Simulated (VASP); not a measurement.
## VASP 6.6.1 run: BaF2

INCAR

```
LCHARG = .FALSE.
NSW = 0
SIGMA = 0.02
LREAL = .FALSE.
NELM = 65
GGA = PE
IBRION = -1
EDIFF = 1E-7
LASPH = .TRUE.
LWAVE = .FALSE.
PREC = High
ISMEAR = -1
NBANDS = 19
ENCUT = 520
ISIF = 2
```

KPOINTS

```
KPOINTS created by Atomic Simulation Environment
0
Gamma
8 8 8
0 0 0
```

POSCAR

```
Ba F
 1.0000000000000000
     0.0600729743000000    3.1107792895999999    3.1107792895999999
     3.1107792895999999    0.0600729743000000    3.1107792895999999
     3.1107792895999999    3.1107792895999999    0.0600729743000000
 Ba  F
   1   2
Cartesian
  0.0000000000000000  0.0000000000000000  0.0000000000000000
  1.5566371348265027  1.5566371348265029  1.5566371348265025
  4.7249944186734973  4.7249944186734973  4.7249944186734973
```

The recommended PBE PAW datasets give the neutral cell 24 valence electrons.

Command

```
mpirun -np 1 vasp_std
```

Task: How does this run end, and what does it give?

Result: It converged. Results: gap between bands v and c on the k mesh 6.84 eV; least direct gap on the k mesh 6.92 eV; pressure 3.6 GPa. Band v is the last that the valence electrons fill when counted band by band, and c is the next.

OSZICAR

```
N       E                     dE             d eps       ncg     rms          rms(c)
DAV:   1     0.146018889315E+03    0.14602E+03   -0.13070E+04  2478   0.118E+03
DAV:   2    -0.115705189606E+02   -0.15759E+03   -0.15220E+03  3089   0.263E+02
DAV:   3    -0.187213211491E+02   -0.71508E+01   -0.71223E+01  2986   0.567E+01
DAV:   4    -0.188381388898E+02   -0.11682E+00   -0.11669E+00  3000   0.714E+00
DAV:   5    -0.188412908253E+02   -0.31519E-02   -0.31517E-02  2846   0.912E-01    0.866E+00
DAV:   6    -0.170575147903E+02    0.17838E+01   -0.74505E+00  2572   0.215E+01    0.433E+00
DAV:   7    -0.170541778151E+02    0.33370E-02   -0.29436E-01  2718   0.411E+00    0.226E+00
DAV:   8    -0.170720966885E+02   -0.17919E-01   -0.62737E-02  2496   0.263E+00    0.317E-01
DAV:   9    -0.170780826442E+02   -0.59860E-02   -0.12237E-02  2650   0.777E-01    0.136E-01
DAV:  10    -0.170810159062E+02   -0.29333E-02   -0.32572E-03  2568   0.378E-01    0.417E-02
DAV:  11    -0.170810084901E+02    0.74161E-05   -0.25829E-04  2851   0.125E-01    0.246E-02
DAV:  12    -0.170810232912E+02   -0.14801E-04   -0.68127E-05  2554   0.573E-02    0.299E-03
DAV:  13    -0.170810237861E+02   -0.49492E-06   -0.91451E-07  2792   0.777E-03    0.146E-03
DAV:  14    -0.170810243003E+02   -0.51417E-06   -0.21986E-07  2511   0.359E-03    0.259E-04
DAV:  15    -0.170810243677E+02   -0.67357E-07   -0.21086E-08  2327   0.101E-03
   1 F= -.17081024E+02 E0= -.17081024E+02  d E =-.777631E-11
```

On sound settings PBE gives a gap of 6.84 eV on its mesh and a pressure of 3.6 GPa for the intended cell.

The VASP run behind this (3 atoms in its input) took 54 s on one MPI rank of Intel Xeon Platinum 8488C. The host was shared, so the time is rough.
